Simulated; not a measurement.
# Relaxing HgBr

Computed with DFT PBE, scalar-relativistic, plane waves, PAW. Cutoff 420 eV, Γ-centred k mesh, Gaussian smearing, no spin polarisation in the final step.

HgBr was placed on the zinc blende structure type (F-43m, No. 216), with Hg in place of Zn, Br in place of S, at a guessed volume.

```
CELL_PARAMETERS angstrom
0.00000 3.17261 3.17261
3.17261 0.00000 3.17261
3.17261 3.17261 0.00000
ATOMIC_POSITIONS crystal
Hg 0.00000 0.00000 0.00000
Br 0.75000 0.75000 0.75000
```

Cell and atoms relax at zero pressure; the relaxation can't lower the symmetry of the start. After a coarse first stage the cell is made exact in the group found at 0.06 Å.

The zero of energy is the elements' standard structures at the same level; no fitted shifts are applied.

Question: Which crystal results?

Answer: It keeps F-43m (No. 216). The result has the zinc blende structure. Conventional cell: a = 6.904 Å. Around Hg lie 4 Br at 2.99 Å; Br has 4 Hg at 2.99 Å.

```cif
data_structure
_symmetry_space_group_name_H-M 'F-43m'
_symmetry_Int_Tables_number 216
_cell_length_a 6.9036
_cell_length_b 6.9036
_cell_length_c 6.9036
_cell_angle_alpha 90.000
_cell_angle_beta 90.000
_cell_angle_gamma 90.000
_cell_volume 329.02
loop_
_atom_site_label
_atom_site_type_symbol
_atom_site_symmetry_multiplicity
_atom_site_Wyckoff_symbol
_atom_site_fract_x
_atom_site_fract_y
_atom_site_fract_z
_atom_site_occupancy
Hg1 Hg 4 a 0.00000 0.00000 0.00000 1
Br1 Br 4 c 0.25000 0.25000 0.25000 1
```

Question: What are its volume, energy, density and gap?

Answer: The volume per atom is 41.13 Å³. The density is 5.66 g/cm³, the energy over the elements is -0.11 eV/atom and the gap on the 14×14×14 mesh is 0 eV (a metal).

The final run used a 14×14×14 mesh on its 2-atom cell and 0.10 eV smearing. For metals, differences of a few meV/atom aren't resolved. Spin–orbit coupling is left out. Symmetry constrained the relaxation, so the result can be a saddle point. The steps took about 60 core-seconds in all.

Cost: 3 runs of about 0.94 core-minutes in all, on Intel Xeon 6975P-C (Granite Rapids) (shared hosts).